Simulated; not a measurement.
**LuClO: input and output**

The input, for the program (plane waves, PAW):

```yaml
crystal:
  lattice:
    - [3.628242, 0.0, 0.0]
    - [0.0, 3.628242, 0.0]
    - [0.0, 0.0, 8.051409]
  atoms:
    - { symbol: Lu, position: [0.75, 0.75, 0.36724] }
    - { symbol: Lu, position: [0.25, 0.25, 0.63276] }
    - { symbol: Cl, position: [0.25, 0.25, 0.1718] }
    - { symbol: Cl, position: [0.75, 0.75, 0.8282] }
    - { symbol: O, position: [0.75, 0.25, 0.5] }
    - { symbol: O, position: [0.25, 0.75, 0.5] }
  symmetry: { tolerance: 0.0003 }
kpoints:
  mp_grid: { grid: [7, 7, 3], shift: [0, 0, 0] }
  band_path:
    path:
      - [0.0, 0.0, 0.0]
      - [0.0, 0.5, 0.0]
      - [0.5, 0.5, 0.0]
      - [0.0, 0.0, 0.0]
      - [0.0, 0.0, 0.5]
      - [0.0, 0.5, 0.5]
      - [0.5, 0.5, 0.5]
      - [0.0, 0.0, 0.5]
      - [0.0, 0.5, 0.0]
      - [0.0, 0.5, 0.5]
      - [0.5, 0.5, 0.0]
    npoints: 6
magnetization:
  spin_polarized: false
scf:
  occupations: { method: fermi_dirac, width: 0.0171 }
  lower_state_search: "off"
  max_iter: 200
hamiltonian:
  pseudopotentials: { kind: paw }
  xc: r2scan
basis:
  ecutwfc: 500
  fft_grid_basis: typed
output:
  forces: true
  stress: true
  eigenvalues: true
  bader: true
  populations: true
  elf: true
  write_potential: true
  volumetric_format: npy
  dos:
    e_range: [-12, 8]
    de: 0.05
    projected: { site_lists: { Cl: [Cl], Lu: [Lu], O: [O] } }
checkpoint:
  read: saved_state
```

The saved state is an earlier solution for the same cell, perhaps on another mesh. 

Excerpt of what it printed:

```
SCF iter   1: F=-32806.0794 eV  Δρ=1.90e-3  dr2=1.76e-3  dr2_τ=7.58e-4
SCF iter   2: F=-32806.0802 eV  Δρ=9.81e-4  dr2=5.19e-4  dr2_τ=2.11e-4
SCF iter   3: F=-32806.0803 eV  Δρ=3.12e-4  dr2=9.55e-5  dr2_τ=1.45e-5
SCF iter   4: F=-32806.0805 eV  Δρ=1.36e-4  dr2=2.21e-5  dr2_τ=1.56e-6
SCF iter   5: F=-32806.0805 eV  Δρ=5.42e-5  dr2=4.70e-6  dr2_τ=3.57e-7
SCF iter   6: F=-32806.0805 eV  Δρ=2.47e-5  dr2=9.93e-7  dr2_τ=6.38e-8
SCF iter   7: F=-32806.0805 eV  Δρ=9.36e-6  dr2=7.54e-8  dr2_τ=8.11e-9
Free energy (F): -32806.0805 eV
Harris-Foulkes:  -32806.0805 eV  (|F-HF|=7.53e-9)
Internal energy: -32806.0805 eV  (E = F + TS)
E sigma→0 (E₀):  -32806.0805 eV
Fermi energy:    10.7221 eV
--- Per-component energies (eV) ---
  E_band       = -135.5833
  E_kinetic    = 1527.1026
  E_local      = -21176.5566  (includes V_loc(G=0)·N_el)
  E_nonlocal   = 1294.6897
  E_hartree    = 9287.9230
  E_xc         = -790.8682
  E_vxc        = -1074.0584  (∫ρ·V_xc dr)
  E_paw        = -16422.6108  (= ΣΔE_a)
  E_vpaw       = 657.8956  (= ΣTr[D̂ρ^β])
  E_aug_tail   = 0.0022  (compensation charges beyond the density's cutoff)
  E_vtau       = 59.5001  (kinetic-family band-sum trace: ∫τ·v_τ [+ j·A + Jᵃ·Aᵃ] dr)
  E_ewald      = -6526.7807
  E_core_change = 1.0184  (= ΣΔE_core)
  E_smearing   =  0.0000  (= −TS)
--- Forces (eV/Å), atoms counted from 1 ---
  atom   1  Lu     0.0000     0.0000    -2.3085
  atom   2  Lu     0.0000     0.0000     2.3085
  atom   3  Cl     0.0000     0.0000     0.3039
  atom   4  Cl     0.0000     0.0000    -0.3039
  atom   5  O      0.0000     0.0000     0.0000
  atom   6  O      0.0000     0.0000     0.0000
--- Stress (GPa, compression-positive) ---
        8.8731       0.0000       0.0000
        0.0000       8.8731       0.0000
        0.0000       0.0000       5.0871
  P = ⅓ Tr σ = 7.6111 GPa (76.111 kbar)
--- Löwdin populations: 6 sites ---
  site symbol       q [e]
     0     Lu     23.9836
     1     Lu     23.9836
     2     Cl      7.3399
     3     Cl      7.3399
     4      O      6.6006
     5      O      6.6006
  spilling = 0.0020 (of n_electrons = 76.0000)
--- Bader charges: 6 sites ---
  site symbol  charge [e]  shift [e]
     0     Lu      2.1669     0.0028
     1     Lu      2.1669     0.0028
     2     Cl     -0.7911     0.0000
     3     Cl     -0.7911     0.0000
     4      O     -1.3758     0.0028
     5      O     -1.3758     0.0028
```

Total energies depend on the potentials used, so only differences within one code and one set of settings carry meaning.

Origin: a known structure type with other elements, at an estimated volume, so it need not be a known compound. Caveats: atoms or cell far from equilibrium.

Timing: the run behind this (6 atoms in its input) needed 39 s on one thread (processor not recorded). The program was a development build.
